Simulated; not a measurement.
Free-standing sheet of TiCl2 (a trial structure of the 1H type), cell area 9.085 Å²:

```
Ti Cl
1.0
     3.23882    0.00000    0.00000
    -1.61941    2.80490    0.00000
     0.00000    0.00000   32.00000
Ti Cl
1 2
Direct
  0.00000 0.00000 0.50000
  0.33333 0.66667 0.54956
  0.33333 0.66667 0.45044
```

Level of theory: DFT PBE+D3(BJ), scalar-relativistic, plane waves, PAW. Plane waves to 420 eV, a k mesh through Γ of 12×12×1 on the computed 3-atom cell and Gaussian smearing (0.02 eV); no spin polarisation. No periodic images along c.

In an external field along +c, atoms held, its energy changes by -4.667 meV a cell at +0.2 V/Å and by -4.667 meV at −0.2 V/Å.

Q: What dipole and polarisability along c does the sheet have?

A: ΔE = −pF − αF²/2. The odd part gives p = −[ΔE(+F) − ΔE(−F)]/(2F) = 0.0000 e·Å a cell (none within the accuracy). The even part gives α = −[ΔE(+F) + ΔE(−F)]/F² = 0.2334 e·Å²/V.

Q: What thickness does that polarisability stand for?

A: α/(ε0·A) = 0.2334 × 180.95/9.085 = 4.65 Å. For a slab of thickness t and dielectric constant ε this equals t(1 − 1/ε), so it is the thickness over which the sheet would screen the field wholly.

Q: Predict the energy change at +0.35 V/Å.

A: −p·0.35 − α·0.35²/2 = -14.29 meV; the calculation gives -14.30 meV, so the response is still linear.

Cost: 4 runs of about 1.3 core-minutes in all, on Arm Neoverse V2, Intel Xeon 6975P-C (Granite Rapids) (shared hosts).

The absence of a dipole along c follows from symmetry: the Ti plane is a mirror plane with identical Cl layers on either side, so opposite fields must give the same energy change. The same mirror removes the cubic term in the energy, leaving a quartic term as the first departure from linear response, and this is negligible up to 0.35 V/Å.

The induced dipole probably comes mainly from the filled Cl 3p shells and the polar Ti–Cl bonds, with a smaller part from the remaining Ti 3d electrons. The screening thickness of 4.65 Å exceeds the spacing of the outer Cl planes, which shows that the polarisable charge reaches beyond the nuclei into the Cl lone-pair region. Because a finite ε makes the equivalent slab thicker still, this length is a lower bound on the dielectric thickness, not a measure of the sheet's geometric size.

A finite response normal to the sheet doesn't reveal whether it is metallic or insulating in the plane, since confinement bounds the charge displacement along c in either case.
